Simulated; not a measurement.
# Structures of SiGe$_{3}$: which is lowest?

Plane-wave DFT with scalar-relativistic PAW potentials, cutoff 420 eV, Γ-centred meshes chosen by cell and gap, Gaussian smearing with energies taken to zero width. Every cell was relaxed (cell and atoms) in a run of its own, within the symmetry of its start. Functional: PBE.

Relaxed structures (starts from databases or built by putting these elements on another compound's sites):
A. Pm-3m, 4 atoms in the computed cell, a = 4.198 Å; sites (symmetry × multiplicity) Si m-3m × 1, Ge 4/mm.m × 3; start: built
B. Fm-3m, 4 atoms in the computed cell, a = 6.620 Å; sites (symmetry × multiplicity) Si m-3m × 4, Ge -43m × 8 + m-3m × 4; start: built

Question: Rank them by energy. Could pressure change the order?

Answer:
| structure | group | E − E(lowest) (meV/atom) | V (Å³/atom) | gap on mesh (eV) |
| --- | --- | --- | --- | --- |
| B | Fm-3m | 0.0 | 18.13 | 0.00 |
| A | Pm-3m | 8.1 | 18.49 | 0.00 |

B is lowest, 8 meV/atom under A. The lowest is also the densest of these, so pressure wouldn't bring one of the others in at first order. Other structures may lie lower than all of these, and vibrations aren't counted.

Cost: of two timed runs behind this (PBE cell relaxation; inputs of 4 atoms), the shorter took 40 s of wall time and the longer 51 s, on one thread of Intel Xeon Platinum 8259CL (Skylake/Cascade Lake). The hosts were shared with other jobs. The program was a development build.
